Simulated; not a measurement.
**6 guesses for BeCd₃Te₄ and where they end**

Theory: DFT PBE, scalar-relativistic, plane waves, PAW. All cells share a 420 eV cutoff and Γ-centred k meshes spaced about 0.3 Å⁻¹ or finer (0.25 for metals, 2π included). No spin polarisation in the final relaxations.

Each guess was relaxed in cell and atoms at zero pressure, within the symmetry of its start. Temperature and zero-point effects are left out. Coordination counts Te atoms around Be and Cd (those within 1.25 times the shortest such distance or 1.15 times the sum of covalent radii; a plus sign parts nearer from farther groups).

```csv
guess,made from,start group,V start (Å³/atom),end group,V end (Å³/atom),coordination at the end,gap on mesh (eV),E over the lowest end (meV/atom)
1,MnCd3Te4 type,Pmm2,33.5,Pmm2,32.4,"Be 4, Cd 4",0.96,17
2,a cell proposed by chemical analogy,Pmn2_1,29.0,Pmn2_1,32.2,"Be 4, Cd 4",1.08,0
3,a cell proposed by chemical analogy,I-42m,28.9,I-42m,32.2,"Be 4, Cd 4",1.07,1
4,a cell proposed by chemical analogy,P-43m,28.9,?,?,?,?,?
5,a cell proposed by chemical analogy,P-4m2,29.0,P-4m2,32.5,"Be 4, Cd 4",0.94,33
6,InGa3N4 type,P3m1,22.8,P3m1,32.8,"Be 1+3, Cd 4",0.89,61
```

Guess 4 as it starts:

```
Be Cd Te
1.0
     6.14000    0.00000    0.00000
     0.00000    6.14000    0.00000
     0.00000    0.00000    6.14000
Be Cd Te
1 3 4
Cartesian
  0.0000 0.0000 0.0000
  3.0700 0.0000 3.0700
  0.0000 3.0700 3.0700
  3.0700 3.0700 0.0000
  1.4429 4.6971 4.6971
  4.6971 4.6971 1.4429
  4.6971 1.4429 4.6971
  1.4429 1.4429 1.4429
```

Task: Fill in the missing row: what does this guess relax into, and where does it rank?

Result: It ends in Be and Cd ordered on zinc blende sites, space group P-43m (No. 215), with a = 6.375 Å, 32.4 Å³/atom and a gap of 1.11 eV; its coordination is Be 4, Cd 4. It lies 15 meV/atom over the lowest end, above guess 3 and within the noise of guess 1. Counting Te atoms around Be and Cd, this end and the lowest (guess 2) both have Be 4, Cd 4.

```
Be Cd Te
1.0
     6.37505    0.00000    0.00000
     0.00000    6.37505    0.00000
     0.00000    0.00000    6.37505
Be Cd Te
1 3 4
Cartesian
  0.0000 0.0000 0.0000
  3.1875 0.0000 3.1875
  0.0000 3.1875 3.1875
  3.1875 3.1875 0.0000
  1.4442 4.9309 4.9309
  4.9309 4.9309 1.4442
  4.9309 1.4442 4.9309
  1.4442 1.4442 1.4442
```

Formation energies are uncorrected and refer to the elements' standard structures at the same level.

Task: Is the lowest end bound against the elements?

Result: Yes: its formation energy is −0.419 eV/atom. It lies below the elements, which doesn't yet make it stable against other compounds or structures.

These runs have no spin–orbit coupling, which can matter for Te. Kohn–Sham gaps at this level usually fall short of measured ones. The missing spin–orbit coupling can work the other way here. The reference form of Te is held partly by dispersion forces, which this level lacks. With atoms moved at random, Pmn2_1 and P-43m came back. Without a clear test, and held by symmetry: I-42m, Pmm2, P-4m2 and P3m1. A lower structure may well exist outside this small set. Some candidate types were left out of the draw beforehand, so a known form may be missing.

Run times: 12 of the runs behind this (PBE cell relaxation; inputs of 8 to 16 atoms) needed 43 s to 5.5 min of wall time each (median 2.4 min), on 1 to 4 threads of Intel Xeon Platinum 8259CL (Skylake/Cascade Lake). Launch command of the longest: `dft run input.yaml --threads 1 --pin off --max-ram 2560MiB --backend cpu --events-out ev --progress --plain --runs-dir out`. The hosts were shared, and the program was a development build.
